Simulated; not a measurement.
Runs of the program on TiSe. It takes space group Pm-3m (No. 221, cubic). The conventional cell has a = 3.204 Å, b = 3.204 Å, c = 3.204 Å, α = 90.00°, β = 90.00°, γ = 90.00°. Around Ti (site symmetry m-3m) lie 8 Se at 2.77 Å. Se (site symmetry m-3m) has 8 Ti at 2.77 Å as nearest neighbours. The cell was built by a generator and needn't be a form met in nature.

```csv
task,level,cell,smearing,gap on the mesh (eV),pressure (GPa),relaxed volume (Å³/atom)
single point,PBE,as given,gaussian 0.03 eV,none,0.0,-
relaxation of cell and atoms,BLYP+D4,relaxed,fermi-dirac 0.05 eV,none,0.0,16.46
single point,PBE,as given,gaussian 0.029 eV,none,0.0,-
relaxation of cell and atoms,BLYP+D3(BJ),relaxed,fermi-dirac 0.05 eV,none,0.0,(a)
```

Alike in all rows: potentials or basis built-in PAW; no spin polarisation; k mesh 8 × 8 × 8; cutoff (eV) 420.

Task: Estimate the missing entries.

Result: (a) 15.57.

Caveats: the plane-wave basis is chosen anew once the cell has moved, so the energies of steps on either side of that aren't comparable (some runs); pairwise dispersion overbinds metals, which lowers pressure and volume (some runs); the PAW data sets come from PBE, with cores solved anew for the run's functional, which leaves a small shift of forces and pressure (some runs).

A k mesh can miss the band edges, and the runs leave out spin-orbit coupling on Se.

A gap of «none» marks a metal or a gap under the smearing width.

Wall-clock times with 2 atoms in the input: PBE single point (2 runs), 0.86 to 1.1 s each; BLYP+D4 cell relaxation, 4 s; BLYP+D3(BJ) cell relaxation, 4.3 s. They ran on 2 threads of Intel Xeon at 2.7 GHz. Launch command: `dft run input.yaml --threads 2 --pin off --max-ram 5632MiB --backend cpu --events-out ev --progress --plain --runs-dir out`. This isn't a like-for-like benchmark. The hosts were shared, so the times are rough. The program was a development build.
